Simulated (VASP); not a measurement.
# CaO: RPA pressure from two volumes

CaO, Fm-3m (no. 225), 2 atoms in the cell. PBE, RPA total energies; PAW potentials Ca_sv_GW, O_GW (PBE set).

k mesh of the exchange step: 10 × 10 × 10; Volumes (share of the given one): 0.97, 1.03; Procedure: DFT and exact exchange, then all-in-one ACFDT.

## Input

INCAR.step1:
```
ISMEAR = 0
SIGMA = 0.05
EDIFF = 1E-8
PREC = Accurate
LASPH = True
LREAL = False
LCHARG = False
ENCUT = 600
GGA = PE
LWAVE = True
ALGO = Normal
KPAR = 4
```

INCAR.step2:
```
ISMEAR = 0
SIGMA = 0.05
EDIFF = 1E-8
PREC = Accurate
LASPH = True
LREAL = False
LCHARG = False
ENCUT = 600
GGA = PE
ALGO = Eigenval
NELM = 1
LWAVE = False
PRECFOCK = Normal
LHFCALC = True
AEXX = 1.0
ALDAC = 0.0
AGGAC = 0.0
HFRCUT = -1
KPAR = 4
```

INCAR.step3:
```
ISMEAR = 0
SIGMA = 0.05
EDIFF = 1E-8
PREC = Accurate
LASPH = True
LREAL = False
LCHARG = False
ENCUT = 600
GGA = PE
ALGO = ACFDT
NOMEGA = 16
LWAVE = False
PRECFOCK = Normal
ESF_SPLINES = True
```

KPOINTS.step1:
```
Automatic mesh
0
Gamma
  10 10 10
  0 0 0
```

KPOINTS.step3:
```
Automatic mesh
0
Gamma
  3 3 3
  0 0 0
```

POSCAR.step1:
```
CaO
1.0
    0.0000000000      2.3792756956      2.3792756956
    2.3792756956      0.0000000000      2.3792756956
    2.3792756956      2.3792756956      0.0000000000
Ca O
1 1
Direct
    0.0000000000      0.0000000000      0.0000000000
    0.5000000000      0.5000000000      0.5000000000
```

POSCAR.step4:
```
CaO
1.0
    0.0000000000      2.4273548249      2.4273548249
    2.4273548249      0.0000000000      2.4273548249
    2.4273548249      2.4273548249      0.0000000000
Ca O
1 1
Direct
    0.0000000000      0.0000000000      0.0000000000
    0.5000000000      0.5000000000      0.5000000000
```

Commands (each step's output is kept before the next begins):
```
cat potpaw_PBE.64/Ca_sv_GW/POTCAR potpaw_PBE.64/O_GW/POTCAR > POTCAR
cp INCAR.step1 INCAR
cp KPOINTS.step1 KPOINTS
cp POSCAR.step1 POSCAR
mpirun -np 4 vasp_std > vasp.out
cp INCAR.step2 INCAR
mpirun -np 4 vasp_std > vasp.out
rm WAVECAR CHG
cp INCAR.step3 INCAR
cp KPOINTS.step3 KPOINTS
mpirun -np 4 vasp_std > vasp.out
rm WAVECAR CHG
cp INCAR.step1 INCAR
cp KPOINTS.step1 KPOINTS
cp POSCAR.step4 POSCAR
mpirun -np 4 vasp_std > vasp.out
cp INCAR.step2 INCAR
mpirun -np 4 vasp_std > vasp.out
rm WAVECAR CHG
cp INCAR.step3 INCAR
cp KPOINTS.step3 KPOINTS
mpirun -np 4 vasp_std > vasp.out
```

## Result

- RPA pressure (GPa): 0.8
- Volumes (Å³/atom): 13.469, 14.302
- Energy, smaller less larger volume (meV/atom): 4.3
- Pressure with exact exchange and no correlation (GPa): 3.9
- Pressure from correlation alone (GPa): -3.0
- Pressure in PBE (GPa): 1.4

The pressure is the energy difference between the two volumes (0.97 and 1.03 of the given one) over their difference.

VASP 6.6.1 took 2533 s on 4 cores (Intel Xeon Platinum 8488C (Sapphire Rapids)), a shared host.
